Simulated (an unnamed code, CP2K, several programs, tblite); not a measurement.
Energy against volume for YSb (zincblende), at fixed shape and fractional coordinates, computed by several methods (PBE and r2SCAN, where shown, with plane waves in the unnamed code); the cell shown is that of r2SCAN. It is cubic, F-43m (No. 216); a = 6.937 Å in the conventional setting, 41.72 Å³ an atom. Y is surrounded by 4 Sb at 3.00 Å; Sb is surrounded by 4 Y at 3.00 Å. Note: simulated data, non-magnetic, for a generated structure that need not be the stable one. Energies count from each curve's lowest point; fits are third-order Birch-Murnaghan.

```
CELL_PARAMETERS angstrom
0.00000 3.46826 3.46826
3.46826 0.00000 3.46826
3.46826 3.46826 0.00000
ATOMIC_POSITIONS crystal
Y 0.00000 0.00000 0.00000
Sb 0.25000 0.25000 0.25000
```

r2SCAN, on the shape of its own relaxed cell:
```
V (Å³/atom)  E (meV/atom)
     39.216         20.88
     40.468          4.96
     41.719          0.00
     42.971          4.53
     44.222         17.28
```
V₀ = 41.72 Å³ an atom and B₀ = 40 GPa.

Question: PBE/SZV (CP2K), on the shape of the cell shown, gives
```csv
V (Å³/atom),E (meV/atom)
36.713,32.12
39.216,0.00
41.719,16.16
44.222,66.73
46.725,141.61
```
What equilibrium volume and bulk modulus follow?

Answer: V₀ = 39.49 Å³ an atom and B₀ = 47 GPa.

GFN2-xTB (tblite), on the shape of the cell shown, as a cluster of 64 atoms at the zone centre:
```csv
V (Å³/atom),E (meV/atom)
36.713,0.00
39.216,79.59
41.719,155.89
44.222,229.04
46.725,297.77
```
The lowest point is an end point, so the minimum isn't bracketed.

PBE/DZVP (CP2K), on the shape of the cell shown:

| V (Å³/atom) | E (meV/atom) |
| --- | --- |
| 36.713 | 96.25 |
| 39.216 | 23.39 |
| 41.719 | 0.00 |
| 44.222 | 13.44 |
| 46.725 | 54.28 |

V₀ = 41.94 Å³ an atom and B₀ = 38 GPa.

Question: PBE, on the shape of its own relaxed cell, gives
```
V (Å³/atom)  E (meV/atom)
     39.498         18.98
     40.759          4.38
     42.020          0.00
     43.280          4.46
     44.541         16.54
```
What equilibrium volume and bulk modulus follow?

Answer: V₀ = 41.98 Å³ an atom and B₀ = 37 GPa.

Wall time of the runs: PBE single point in the unnamed code (5 runs, 2 atoms), 1.2 to 1.3 s each on 2 threads; r2SCAN single point in the unnamed code (5 runs, 2 atoms), 2.9 to 3.2 s each on 2 threads. They ran on Arm Neoverse V1. Each time covers all that its run computed. The hosts were shared, so the times are rough. The unnamed code was a development build.
